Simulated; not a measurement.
Level of theory: DFT PBE, scalar-relativistic, plane waves, PAW. Settings: cutoff 420 eV, Γ-centred meshes spaced at most about 0.3 Å⁻¹, and about 0.25 Å⁻¹ or finer for metals (2π included), Gaussian smearing. No spin polarisation.

These are static total energies at zero pressure.

Two forms of Zr₃TiSi₈ were relaxed alike.

A.

```
CELL_PARAMETERS angstrom
4.30156 -4.44626 0.00000
4.30156 4.44626 0.00000
0.00000 0.00000 5.03941
ATOMIC_POSITIONS crystal
Zr 0.00000 0.50000 0.74848
Zr 0.50000 0.00000 0.25152
Zr 0.00000 0.00000 0.50000
Ti 0.50000 0.50000 0.00000
Si 0.83553 0.34764 0.24490
Si 0.34764 0.83553 0.75510
Si 0.16447 0.65236 0.24490
Si 0.65236 0.16447 0.75510
Si 0.65286 0.65286 0.50000
Si 0.16103 0.16103 0.00000
Si 0.34714 0.34714 0.50000
Si 0.83897 0.83897 0.00000
```

B.

```
CELL_PARAMETERS angstrom
2.52163 -4.30398 0.00000
2.52163 4.30398 0.00000
0.00000 0.00000 8.89181
ATOMIC_POSITIONS crystal
Zr 0.00000 0.50000 0.24847
Zr 0.50000 0.00000 0.75153
Zr 0.00000 0.00000 0.50000
Ti 0.50000 0.50000 0.00000
Si 0.65464 0.83905 0.24419
Si 0.16095 0.34536 0.75581
Si 0.34536 0.16095 0.24419
Si 0.83905 0.65464 0.75581
Si 0.15626 0.84374 0.00000
Si 0.65538 0.34463 0.50000
Si 0.84374 0.15626 0.00000
Si 0.34463 0.65538 0.50000
```

Question: Which arrangement of the elements on these sites is preferred, and by what margin?

Answer: They are level within the accuracy (2 meV/atom apart, with A the lower in these runs). The two share one framework of sites and differ in which element sits where. A has space group C222 (No. 21), 16.1 Å³/atom and no gap on its mesh; B has space group C222 (No. 21), 16.1 Å³/atom and no gap. Counting Si atoms around Ti and Zr (those within 1.25 times the shortest such distance or 1.15 times the sum of covalent radii, 1.27 where that leaves under three), A and B both have Zr 10, Ti 10. Both come from invented guesses. Shaken at random and relaxed again, A came back. The lowest form computed isn't among them: it has space group Amm2 (No. 38), 16.2 Å³/atom and lies 80 meV/atom below the best shown. Checks on A: no imaginary mode at Γ (other wave vectors untested).

For metals, differences of a few meV/atom aren't resolved. Cells without such a test can be saddle points.
